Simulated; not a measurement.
A relaxation computed with an electronic-structure code, from input to last step.

```yaml
crystal:
  lattice:
    - [4.0020179221, 0.0, 0.0]
    - [-2.001008961, 3.465849187, 0.0]
    - [0.0, 0.0, 4.2237146231]
  atoms:
    - { symbol: V, position: [0.0, 0.0, 0.0] }
    - { symbol: Re, position: [0.0, 0.0, 0.5] }
    - { symbol: Re, position: [0.3333333333, 0.6666666667, 0.0] }
    - { symbol: Re, position: [0.6666666667, 0.3333333333, 0.0] }
basis:
  ecutwfc: 420
kpoints:
  mp_grid: { grid: [6, 6, 4] }
hamiltonian:
  xc: pbe
scf:
  occupations: { method: gaussian, width: 0.1 }
  lower_state_search: "off"
output:
  forces: true
  stress: true
  eigenvalues: true
relax:
  adjacent_minimum: "off"
  f_tol: 0.04
  max_steps: 70
  cell: { stress_tol: 0.4 }
```

```bash
dft run input.yaml --threads 1 --pin off --max-ram 2560MiB --backend cpu --events-out ev --progress --plain --runs-dir out
```

Level of theory: DFT PBE, scalar-relativistic, plane waves, PAW.

Of 9 frames 8 are shown, positions in Å and forces in eV/Å; the SCF threshold varies from step to step. Steps run on the plane waves of an earlier cell, with a Pulay correction in the pressure. The basis is chosen afresh for the last frame, the zero of the energies, and at times for earlier ones too; energy and pressure step there, also at an unchanged geometry. Here that happened at step 7 (-9 meV/atom, 0.7 GPa); the frames before carry an error of that size.

```xyz
4
Lattice="4.0020 0.0000 0.0000 -2.0010 3.4658 0.0000 0.0000 0.0000 4.2237" Properties=species:S:1:pos:R:3:forces:R:3 pbc="T T T" step=1 free_energy_over_end_meV_per_atom=1006.21 pressure_GPa=87.14
V     0.0000    0.0000    0.0000    0.0000    0.0000    0.0000
Re    0.0000    0.0000    2.1119    0.0000    0.0000    0.0000
Re    0.0000    2.3106    0.0000    0.0000    0.0000    0.0000
Re    2.0010    1.1553    0.0000    0.0000    0.0000    0.0000
4
Lattice="4.1970 0.0000 0.0000 -2.0985 3.6347 0.0000 0.0000 0.0000 4.3362" Properties=species:S:1:pos:R:3:forces:R:3 pbc="T T T" step=2 free_energy_over_end_meV_per_atom=256.72 pressure_GPa=35.81
V     0.0000    0.0000    0.0000    0.0000    0.0000    0.0000
Re    0.0000    0.0000    2.1681    0.0000    0.0000    0.0000
Re    0.0000    2.4231    0.0000    0.0000    0.0000    0.0000
Re    2.0985    1.2116    0.0000    0.0000    0.0000    0.0000
4
Lattice="4.3500 0.0000 0.0000 -2.1750 3.7672 0.0000 0.0000 0.0000 4.4331" Properties=species:S:1:pos:R:3:forces:R:3 pbc="T T T" step=3 free_energy_over_end_meV_per_atom=28.99 pressure_GPa=8.74
V     0.0000    0.0000    0.0000    0.0000    0.0000    0.0000
Re    0.0000    0.0000    2.2165    0.0000    0.0000    0.0000
Re    0.0000    2.5115    0.0000    0.0000    0.0000    0.0000
Re    2.1750    1.2557    0.0000    0.0000    0.0000    0.0000
4
Lattice="4.4039 0.0000 0.0000 -2.2020 3.8139 0.0000 0.0000 0.0000 4.4662" Properties=species:S:1:pos:R:3:forces:R:3 pbc="T T T" step=4 free_energy_over_end_meV_per_atom=9.74 pressure_GPa=1.43
V     0.0000    0.0000    0.0000    0.0000    0.0000    0.0000
Re    0.0000    0.0000    2.2331    0.0000    0.0000    0.0000
Re    0.0000    2.5426    0.0000    0.0000    0.0000    0.0000
Re    2.2020    1.2713    0.0000    0.0000    0.0000    0.0000
4
Lattice="4.4164 0.0000 0.0000 -2.2082 3.8248 0.0000 0.0000 0.0000 4.4597" Properties=species:S:1:pos:R:3:forces:R:3 pbc="T T T" step=5 free_energy_over_end_meV_per_atom=9.21 pressure_GPa=0.37
V     0.0000    0.0000    0.0000    0.0000    0.0000    0.0000
Re    0.0000    0.0000    2.2298    0.0000    0.0000    0.0000
Re    0.0000    2.5498    0.0000    0.0000    0.0000    0.0000
Re    2.2082    1.2749    0.0000    0.0000    0.0000    0.0000
4
Lattice="4.4173 0.0000 0.0000 -2.2086 3.8255 0.0000 0.0000 0.0000 4.4682" Properties=species:S:1:pos:R:3:forces:R:3 pbc="T T T" step=6 free_energy_over_end_meV_per_atom=9.17 pressure_GPa=-0.01
V     0.0000    0.0000    0.0000    0.0000    0.0000    0.0000
Re    0.0000    0.0000    2.2341    0.0000    0.0000    0.0000
Re    0.0000    2.5503    0.0000    0.0000    0.0000    0.0000
Re    2.2086    1.2752    0.0000    0.0000    0.0000    0.0000
4
Lattice="4.4173 0.0000 0.0000 -2.2086 3.8255 0.0000 0.0000 0.0000 4.4682" Properties=species:S:1:pos:R:3:forces:R:3 pbc="T T T" step=7 free_energy_over_end_meV_per_atom=0.16 pressure_GPa=0.71
V     0.0000    0.0000    0.0000    0.0000    0.0000    0.0000
Re    0.0000    0.0000    2.2341    0.0000    0.0000    0.0000
Re    0.0000    2.5503    0.0000    0.0000    0.0000    0.0000
Re    2.2086    1.2752    0.0000    0.0000    0.0000    0.0000
4
Lattice="4.4229 0.0000 0.0000 -2.2114 3.8303 0.0000 0.0000 0.0000 4.4718" Properties=species:S:1:pos:R:3:forces:R:3 pbc="T T T" step=9 free_energy_over_end_meV_per_atom=0.00 pressure_GPa=0.05
V     0.0000    0.0000    0.0000    0.0000    0.0000    0.0000
Re    0.0000    0.0000    2.2359    0.0000    0.0000    0.0000
Re    0.0000    2.5535    0.0000    0.0000    0.0000    0.0000
Re    2.2114    1.2768    0.0000    0.0000    0.0000    0.0000
```

The start puts this composition into another compound's structure type, which needn't suit it. At the end the space group is P6/mmm (tolerance 0.05 Å).

The run took 23 s on 1 thread of Intel(R) Xeon(R) Platinum 8259CL CPU @ 2.50GHz (Skylake/Cascade Lake), on a shared host, peak memory 0.44 GiB.

The k mesh is coarse. Spin–orbit coupling is left out, which can shift energies with elements as heavy as these. Spin polarisation was left out, and a magnetic state may lie lower.